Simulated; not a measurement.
## Property card for Sn$_{3}$SeS$_{2}$

The calculation used DFT PBE, scalar-relativistic, plane waves, PAW.

Cutoff 420 eV; k points 6×6×4 on the computed 12-atom cell (Γ-centred); Gaussian smearing, width 0.02 eV; no spin polarisation.

The structure is relaxed at this level of theory with its symmetry kept, and needn't be the ground state of this composition.

```
CELL_PARAMETERS angstrom
6.25669 0.00000 -0.06256
0.00000 4.38958 0.00000
-2.08145 0.00000 11.70155
ATOMIC_POSITIONS crystal
Sn 0.45455 0.19100 0.70931
Sn 0.13218 0.21173 0.38145
Sn 0.78466 0.21366 0.03554
Sn 0.86782 0.71173 0.61855
Sn 0.54545 0.69100 0.29069
Sn 0.21534 0.71366 0.96446
Se 0.06968 0.28994 0.78536
Se 0.93032 0.78994 0.21464
S 0.75898 0.29682 0.44748
S 0.42504 0.29710 0.11584
S 0.24102 0.79682 0.55252
S 0.57496 0.79710 0.88416
```

```json
{"Space group": "P2_1 (No. 4)", "Volume per atom": "26.73 Å³", "Formation energy from the elements' standard states (uncorrected)": "-0.441 eV/atom", "Kohn–Sham band gap": "0.82 eV, indirect from (-0.500, 0.326, -0.500) to A", "Orbital (Löwdin) character of the top 1 eV of the valence band": "S 3p 34 %, Se 4p 25 %, Sn 5s 20 %, Sn 5p 18 %", "Orbital (Löwdin) character of the lowest 1 eV of the conduction band": "Sn 5p 66 %, S 3p 10 %", "Electron masses at the edge by direction of the standard setting (m_e; one valley, along these axes only; no spin-orbit coupling)": "x: 0.11; y: 0.72; z: 0.52", "Hole masses at the edge by direction of the standard setting (m_e; one valley, along these axes only; no spin-orbit coupling)": "x: 1.4; y: 0.13; z: 1.7"}
```

The cell holds layers, chains or molecules and no dispersion correction was added, so their binding is poorly described.

The cell was found from a structure generator's guess, not taken from experiment. Kohn–Sham gaps at this level usually fall short of measured ones. Löwdin shares on free-atom orbitals overweight diffuse shells in the empty bands.

Wall times with 12 atoms in the input, where recorded: PBE cell relaxation, 2.5 min; PBE single point, 5.7 min. They ran on 4 threads of Intel Xeon at 2.5 GHz (Skylake/Cascade Lake). Launch command: `dft run input.yaml --threads 4 --pin off --max-ram 8192MiB --backend cpu --events-out ev --progress --plain --runs-dir out`. This isn't a like-for-like benchmark. The hosts were shared, and the program was a development build.
